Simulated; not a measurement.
Theory: DFT PBE, scalar-relativistic, plane waves, PAW. All cells share a 420 eV cutoff and Γ-centred k meshes spaced about 0.3 Å⁻¹ or finer (0.25 for metals, 2π included). Collinear spin where magnetic atoms keep a moment.

All energies are static (0 K, no zero-point motion).

Compare these two cells of Rb2ZrH4, each relaxed at this level.

1. (no moments)

```cif
data_structure
_symmetry_space_group_name_H-M 'Amm2'
_symmetry_Int_Tables_number 38
_cell_length_a 3.5136
_cell_length_b 3.4930
_cell_length_c 21.2654
_cell_angle_alpha 90.000
_cell_angle_beta 90.000
_cell_angle_gamma 90.000
_cell_volume 260.99
loop_
_atom_site_label
_atom_site_type_symbol
_atom_site_symmetry_multiplicity
_atom_site_Wyckoff_symbol
_atom_site_fract_x
_atom_site_fract_y
_atom_site_fract_z
_atom_site_occupancy
Rb1 Rb 2 b 0.50000 0.00000 0.12530 1
Rb2 Rb 2 a 0.00000 0.50000 0.44976 1
Zr1 Zr 2 b 0.50000 0.00000 0.29615 1
H1 H 2 b 0.50000 0.00000 0.38811 1
H2 H 2 a 0.00000 0.50000 0.05986 1
H3 H 2 b 0.50000 0.50000 0.24697 1
H4 H 2 a 0.00000 0.00000 0.24784 1
```

2. (ferromagnetic moments up to 0.3 μB)

```cif
data_structure
_symmetry_space_group_name_H-M 'I4/mmm'
_symmetry_Int_Tables_number 139
_cell_length_a 4.1593
_cell_length_b 4.1593
_cell_length_c 15.3033
_cell_angle_alpha 90.000
_cell_angle_beta 90.000
_cell_angle_gamma 90.000
_cell_volume 264.74
loop_
_atom_site_label
_atom_site_type_symbol
_atom_site_symmetry_multiplicity
_atom_site_Wyckoff_symbol
_atom_site_fract_x
_atom_site_fract_y
_atom_site_fract_z
_atom_site_occupancy
Rb1 Rb 4 e 0.50000 0.50000 0.15370 1
Zr1 Zr 2 a 0.00000 0.00000 0.00000 1
H1 H 4 e 0.50000 0.50000 0.36280 1
H2 H 4 c 0.00000 0.50000 0.00000 1
```

Problem. Which is lower in energy, and by how much?

Solution. Cell 2 is lower, by 29 meV/atom. Cell 1 has space group Amm2 (No. 38), 18.6 Å³/atom and a gap of 0.39 eV on its mesh; cell 2 has the K2NiF4 type, space group I4/mmm (No. 139), 18.9 Å³/atom and no gap. Counting H atoms around Rb and Zr (those within 1.25 times the shortest such distance or 1.15 times the sum of covalent radii; a plus sign parts nearer from farther groups; a slash parts the counts of unlike sites), cell 1 has Rb 6/4+4, Zr 5 and cell 2 has Rb 9, Zr 6. Their magnetic states differ too, which can make part of the margin. In cell 1, Rb on its first site is surrounded by 4 H at 2.84 Å, 4 H at 3.12–3.14 Å, 4 Rb at 3.49–3.51 Å and 1 Zr at 3.63 Å; Zr is surrounded by 5 H at 1.96–2.04 Å, 4 Zr at 3.49–3.51 Å, 1 Rb at 3.63 Å, 12 H at 4.00–4.06 Å and 4 Rb at 4.10 Å; around H on its first site lie 1 Zr at 1.96 Å and 4 Rb at 2.80 Å; 4 more sites not described. In cell 2, Rb has 4 H at 2.95 Å, 5 H at 3.14–3.20 Å and 4 Zr at 3.77 Å; around Zr lie 6 H at 2.08–2.10 Å and 8 Rb at 3.77 Å; around H on a site of symmetry 4mm lie 1 Zr at 2.10 Å, 4 Rb at 2.95 Å, 4 H at 2.96 Å and 1 Rb at 3.20 Å; 1 more site not described. Both come from trial cells of a structure search, whose lowest cell (R-3m, 19.9 Å³/atom) lies 30 meV/atom below the lower of the two.

The k mesh leaves some 4 meV/atom of noise in the energy of each metallic cell. Kohn–Sham gaps at this level usually fall short of measured ones. With hydrogen, zero-point motion can shift such differences by 10 meV/atom or more. The magnetic state reached may not be the lowest. Small gaps are read on the mesh alone, and bands can cross between its points. Cells relaxed within their symmetry can be saddle points. Some types were kept out of the candidates beforehand, so the set may lack a known form.

Cost: 3 of the runs behind this (PBE cell relaxation; inputs of 7 atoms) took 13 to 16 min of wall time each, on one thread of Intel Xeon at 2.5 GHz (Skylake/Cascade Lake). Launch command: `dft run input.yaml --threads 1 --pin off --max-ram 2560MiB --backend cpu --events-out ev --progress --plain --runs-dir out`. The hosts were shared, so the times are rough. The program was a development build.
